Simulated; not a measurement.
Method: DFT PBE, scalar-relativistic, plane waves, PAW. Settings: cutoff 420 eV, Γ-centred meshes spaced at most about 0.3 Å⁻¹, and about 0.25 Å⁻¹ or finer for metals (2π included), Gaussian smearing. No spin polarisation.

All energies are static (0 K, no zero-point motion).

Two relaxed structures of Ga2GeO2:

A.

```cif
data_structure
_symmetry_space_group_name_H-M 'P4_2/mmc'
_symmetry_Int_Tables_number 131
_cell_length_a 5.6263
_cell_length_b 5.6263
_cell_length_c 4.5287
_cell_angle_alpha 90.000
_cell_angle_beta 90.000
_cell_angle_gamma 90.000
_cell_volume 143.36
loop_
_atom_site_label
_atom_site_type_symbol
_atom_site_symmetry_multiplicity
_atom_site_Wyckoff_symbol
_atom_site_fract_x
_atom_site_fract_y
_atom_site_fract_z
_atom_site_occupancy
Ga1 Ga 4 k 0.50000 0.23134 0.00000 1
Ge1 Ge 2 e 0.00000 0.00000 0.75000 1
O1 O 4 m 0.27002 0.50000 0.00000 1
```

B.

```cif
data_structure
_symmetry_space_group_name_H-M 'P-3m1'
_symmetry_Int_Tables_number 164
_cell_length_a 3.1807
_cell_length_b 3.1807
_cell_length_c 8.6570
_cell_angle_alpha 90.000
_cell_angle_beta 90.000
_cell_angle_gamma 120.000
_cell_volume 75.85
loop_
_atom_site_label
_atom_site_type_symbol
_atom_site_symmetry_multiplicity
_atom_site_Wyckoff_symbol
_atom_site_fract_x
_atom_site_fract_y
_atom_site_fract_z
_atom_site_occupancy
Ga1 Ga 2 d 0.66667 0.33333 0.16752 1
Ge1 Ge 1 b 0.00000 0.00000 0.50000 1
O1 O 2 d 0.33333 0.66667 0.32675 1
```

Question: Which would you expect to be lower, and how large is the difference?

Answer: A is lower, by 68 meV/atom. A has space group P4_2/mmc (No. 131), 14.3 Å³/atom and no gap on its mesh; B has space group P-3m1 (No. 164), 15.2 Å³/atom and no gap. Counting O atoms around Ga and Ge (those within 1.25 times the shortest such distance or 1.15 times the sum of covalent radii; a plus sign parts nearer from farther groups; the shortest distance is added where it is long for a bond), A has Ga 2+2, Ge 8 from 3.4 Å and B has Ga 3 from 2.3 Å, Ge 6 from 2.4 Å. A holds Ge–Ge chains (shortest 2.26 Å); in B the shortest Ge–Ge distance is 3.18 Å. In A, Ga has 2 O at 1.99 Å, 2 O at 2.27 Å and 1 Ga at 2.60 Å; around Ge lie 2 Ge at 2.26 Å; O is surrounded by 2 Ga at 1.99 Å and 2 Ga at 2.27 Å. In B, around Ga lie 3 O at 2.30 Å; Ge has 6 O at 2.37 Å; O has 3 Ga at 2.30 Å and 3 Ge at 2.37 Å. Both come from invented guesses. The lowest form computed isn't among them: it has space group P-3m1 (No. 164), 15.0 Å³/atom and lies 290 meV/atom below the best shown.

No dispersion correction is applied, so the spacing and binding between layers, chains or molecules are poorly described (P-3m1), and this can change margins and order among such cells. Cells relaxed within their symmetry can be saddle points. Some types were kept out of the candidates beforehand, so the set may lack a known form.
